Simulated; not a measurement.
CaSnO3 (cubic perovskite), relaxed with r2SCAN: space group Pm-3m (No. 221), cubic; conventional cell a = 4.017 Å, 12.96 Å³ an atom. Around Ca lie 12 O at 2.84 Å; around Sn lie 6 O at 2.01 Å; around O lie 2 Sn at 2.01 Å and 4 Ca at 2.84 Å. The cell was then strained (x, y and z are the cube axes), with the atoms relaxed again; stress is positive in compression. No spin polarisation and no zero-point or thermal motion; the cell was built from a prototype and may be hypothetical.

- Uniaxial -1.5 % along x, other directions held: r2SCAN's stress changes by +5.49 GPa along the strain and +1.38 GPa across it.
- Isotropic -1.5 % on every length: the pressure changes by +8.63 GPa, and the HSE06 gap (R → Γ) goes from 3.542 to 4.210 eV.

Estimate C₁₁, C₁₂ and the bulk modulus from the uniaxial step.
With compression positive, C₁₁ ≈ −Δσ∥/ε = (-5.49)/(-0.0150) = 366 GPa and C₁₂ ≈ (-1.38)/(-0.0150) = 92 GPa; B = (C₁₁ + 2C₁₂)/3 = 183 GPa. A one-sided step carries third-order terms: it reads high by some per cent.

What bulk modulus does the isotropic step give?
Δ ln V = 3 ln(0.9850) = -0.0453, so B ≈ −ΔP/Δ ln V = 190 GPa, against 183 GPa from C₁₁ and C₁₂; one-sided steps of finite size carry third-order terms.

Give the volume deformation potential of that gap and its pressure coefficient.
a_V = ΔE_g/Δ ln V = (+0.668)/(-0.0453) = -14.73 eV; dE_g/dP = −a_V/B = +77 meV/GPa, with HSE06's gap and r2SCAN's modulus.

No spin-orbit coupling is included; it can move band edges with weight on the heavy atoms by tenths of an eV.

The meshes of the hybrids are coarse, so their gaps aren't converged to the digits shown.

Wall-clock times with 5 atoms in the input: r2SCAN single point (3 runs), 3.6 to 6.9 s each; HSE06 single point (2 runs), 40 to 41 s each. They ran on 4 threads of Arm Neoverse N1. Launch command: `dft run input.yaml --threads 4 --pin off --max-ram 4608MiB --backend cpu --events-out ev --progress --plain --runs-dir out`. This isn't a like-for-like benchmark. The hosts were shared with other jobs. The program was a development build.
